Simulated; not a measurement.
Here are 2 structures of PtSe2, each relaxed with r2SCAN. Simulated, non-magnetic, generated structures, which need not be known phases.

- 1T monolayer: the sheet's in-plane cell has a = 3.703 Å, b = 3.703 Å (γ = 120.0°), and its outermost atoms lie 2.64 Å apart along the normal. Pt has 6 Se at 2.51 Å; Se has 3 Pt at 2.51 Å.
- 2H monolayer: in-plane lattice: a = 3.601 Å, b = 3.601 Å, γ = 120.0°; thickness between the outer nuclei 2.95 Å. Around Pt lie 6 Se at 2.55 Å; around Se lie 3 Pt at 2.55 Å.

Problem. Which is lowest in energy with r2SCAN, and by how much?

Solution. Among these cells the lowest with r2SCAN is 1T monolayer, 516 meV an atom below the next, 2H monolayer. Other structures, not computed here, could lie lower.

Problem. Does the order change among the functionals that relaxed these cells?

Solution. Not for the lowest cell. PBE agrees on the lowest cell. PBE: 1T monolayer 0, 2H monolayer 454 meV an atom.

Problem. What gaps does r2SCAN give on these cells?

Solution. 1T monolayer: 1.59 i (K–Γ (0.88) → Γ–M (0.46)); 2H monolayer: none (overlap 0.85) (eV; d direct, i indirect).

No spin-orbit coupling is included; it can move band edges with weight on the heavy atoms by tenths of an eV.

Where bands overlap the cell is a metal at that level, and these k meshes limit energies, forces and stress.

Where an edge lies off the special points, it is a point of the mesh or the k point where a search put PBE's edge or least direct gap, reused for the other functionals, whose own edges may lie a little apart.

Wall times with 3 atoms in the input: PBE band structure (2 runs), 7.6 to 10 s each on 2 threads; r2SCAN single point (2 runs), 16 s each on 2 threads; r2SCAN relaxation (2 runs), 12 to 23 s each on one NVIDIA H100 GPU, with 2 threads; PBE relaxation (2 runs), 20 to 29 s each on one NVIDIA H100 GPU, with 2 threads. They ran on 2 threads of AMD EPYC 7R13 (Zen 3), plus one NVIDIA H100 GPU for 4 of the runs. Each time covers all that its run computed. The hosts were shared, and the program was a development build.
